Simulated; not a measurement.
## Relaxing Al2O3

All numbers below come from DFT PBE, scalar-relativistic, plane waves, PAW. Cutoff 420 eV, Γ-centred k mesh, Gaussian smearing, no spin polarisation in the final step.

The start is a random cell of Al2O3 with space group P2 (No. 3), drawn with lower limits on the distances.

```xyz
5
Lattice="2.9450 0.0000 0.0000 0.0000 4.7083 0.0000 -0.0032 0.0000 3.9133" Properties=species:S:1:pos:R:3 pbc="T T T"
Al    0.6051    3.5312    1.3044
Al    2.3366    3.5312    2.6089
O     2.2083    0.5885    0.4892
O     0.7334    0.5885    3.4241
O     1.4709    0.5885    1.9567
```

Cell and atoms relax at zero pressure; the relaxation can't lower the symmetry of the start. After a coarse first stage the cell is made exact in the group found at 0.06 Å.

The zero of energy is the elements' standard structures at the same level (O₂ as a molecule); no fitted shifts are applied.

Describe the relaxed structure.

It ends in Cmmm (No. 65). Conventional cell: a = 3.582 Å, b = 9.529 Å, c = 2.947 Å. Al has 3 O at 1.81–1.86 Å and 2 O at 1.97 Å; around O on Wyckoff site i (2 atoms of the primitive cell) lie 3 Al at 1.81–1.86 Å; O on Wyckoff site d (1 atom of the primitive cell) has 4 Al at 1.97 Å.

```cif
data_structure
_symmetry_space_group_name_H-M 'Cmmm'
_symmetry_Int_Tables_number 65
_cell_length_a 3.5822
_cell_length_b 9.5291
_cell_length_c 2.9466
_cell_angle_alpha 90.000
_cell_angle_beta 90.000
_cell_angle_gamma 90.000
_cell_volume 100.58
loop_
_atom_site_label
_atom_site_type_symbol
_atom_site_symmetry_multiplicity
_atom_site_Wyckoff_symbol
_atom_site_fract_x
_atom_site_fract_y
_atom_site_fract_z
_atom_site_occupancy
Al1 Al 4 i 0.00000 0.13765 0.00000 1
O1 O 4 i 0.50000 0.16761 0.00000 1
O2 O 2 d 0.00000 0.00000 0.50000 1
```

What are its volume, energy, density and gap?

The volume per atom is 10.06 Å³. The density is 3.37 g/cm³, the energy over the elements is -2.588 eV/atom and the gap on the 8×8×8 mesh is 2.82 eV.

The final run used a 8×8×8 mesh on its 5-atom cell and 0.02 eV smearing. A structure relaxed within its symmetry needn't be a true minimum.

Cost: 3 runs of about 1.3 core-minutes in all, on Intel Xeon 6975P-C (Granite Rapids) (shared hosts).